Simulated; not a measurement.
Write the native input for the program that does the following.

| Item | Value |
| --- | --- |
| Task | relaxation of cell and atoms |
| Functional | RPBE |
| Dispersion | D3(BJ) |
| Potentials or basis | built-in PAW |
| Cutoff | 420 eV (not typed: the program's choice for these potentials) |
| k mesh | 8 × 8 × 8 |
| Occupations | fermi-dirac, width 0.05 eV |
| Spin | no spin polarisation |

HgO:

```xyz
2
Lattice="3.3814 0.0000 0.0000 0.0000 3.3814 0.0000 0.0000 0.0000 3.3814" Properties=species:S:1:pos:R:3 pbc="T T T"
Hg    1.6907    1.6907    1.6907
O     0.0000    0.0000    0.0000
```

The cell was built by a generator and needn't be a form met in nature.

One way to write it, as run:

input.yaml

```yaml
crystal:
  lattice:
    - [3.38139041, 0.0, 0.0]
    - [0.0, 3.38139041, 0.0]
    - [0.0, 0.0, 3.38139041]
  atoms:
    - { symbol: Hg, position: [0.5, 0.5, 0.5] }
    - { symbol: O, position: [0.0, 0.0, 0.0] }
hamiltonian:
  xc: rpbe
  pseudopotentials: { kind: paw }
  dispersion: d3bj
kpoints:
  mp_grid: { grid: [8, 8, 8] }
scf:
  occupations: { method: fermi_dirac, width: 0.05 }
output:
  forces: true
  stress: true
  eigenvalues: true
  write_density: true
  write_potential: true
  elf: true
  volumetric_format: npy
relax:
  f_tol: 0.01
  max_steps: 40
  cell: { stress_tol: 0.05 }
```

Potentials or basis: built-in PAW.

The run is started by

```console
$ dft run input.yaml --threads 2 --pin off --max-ram 5632MiB --backend cpu --events-out ev --progress --plain --runs-dir out
```

Results of the run:

```json
{
 "Relaxed volume": "12.21 Å³/atom",
 "Relaxed cell": "a = 2.901 Å, b = 2.901 Å, c = 2.901 Å, α = 90.00°, β = 90.00°, γ = 90.00°",
 "Space group after relaxing (to 0.05 Å)": "Pm-3m (No. 221)",
 "Energy gained by relaxing": "859.5 meV/atom",
 "Ionic steps": "8",
 "Pressure after relaxing": "0.0 GPa",
 "Band gap on the k mesh": "none (metal or under the smearing width)"
}
```

Caveat: the volume moved by over 15 %; the plane-wave basis is chosen anew once the cell has moved, so the energies of steps on either side of that aren't comparable; the pressure holds a Pulay correction of +0.4 GPa for the finite cutoff; pairwise dispersion overbinds metals, which lowers pressure and volume; the PAW data sets come from PBE, with cores solved anew for the run's functional, which leaves a small shift of forces and pressure.

It took 5.6 s on 2 threads of Arm Neoverse V2, on a shared host, peak memory 0.31 GiB.
